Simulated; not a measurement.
Ribbons are cut from the relaxed MgO monolayer (P-6m2, bond 1.91 Å, gap on the mesh 3.38 eV); N counts dimer lines (armchair) or zigzag chains, and the edge energy is per length, the mean of both edges over the sheet. Caps count from half an H2 molecule.

These are results of DFT PBE, scalar-relativistic, plane waves, PAW, not measurements.

Cutoff 420 eV, Gaussian smearing of 0.05 eV, energies at zero smearing, symmetry of each start kept, collinear spin where a moment is listed.

```json
{"start": "zigzag, N = 3 with H caps, edge spins started opposed", "atoms": "8", "k mesh": "1×1×16", "edge energy (eV/Å)": "0.266", "period (Å)": "3.279", "size of the moment (μB per cell)": "0.07"}
{"start": "zigzag, N = 3 with H caps, edge spins started parallel", "atoms": "8", "k mesh": "1×1×16", "edge energy (eV/Å)": "0.266", "period (Å)": "3.279", "size of the moment (μB per cell)": "0.07"}
{"start": "zigzag, N = 6 with H caps, edge spins started opposed", "atoms": "14", "k mesh": "1×1×16", "edge energy (eV/Å)": "0.288", "period (Å)": "3.279", "size of the moment (μB per cell)": "0.18"}
```

Zero in every row: gap on the mesh (eV).

Cost: 3 runs of about 30 core-minutes in all, on Intel Xeon Platinum 8259CL (Skylake/Cascade Lake) (shared hosts).